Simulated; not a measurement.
Band gaps on a Γ-centred 6×6×6 mesh, computed with HSE06 (plane waves, PAW datasets (generated hard set); cutoff 700 eV), no spin polarisation, no spin–orbit coupling; exchange singularity: regularized.

Rank by gap, smallest first.
A. LiF (rock salt, a = 4.070 Å)
B. Si (diamond, a = 5.470 Å)
C. AlN (zinc blende, a = 4.400 Å)
D. SnTe (rock salt, a = 6.410 Å)
E. YbS (rock salt, a = 5.680 Å)
F. TePb (rock salt, a = 6.570 Å)

D (0.30 eV), E (0.98 eV), F (1.24 eV), B (1.32 eV), C (4.52 eV), A (11.09 eV).

Model structures, not the usual forms at ambient conditions (metastable or hypothetical): AlN (zinc blende type). A gap read on the mesh is an upper bound of this method's gap, since the mesh can miss a band edge. Spin–orbit coupling is left out; with heavy elements it can shift the gap and split levels by tenths of an eV. Potentials made with PBE were used with another functional.
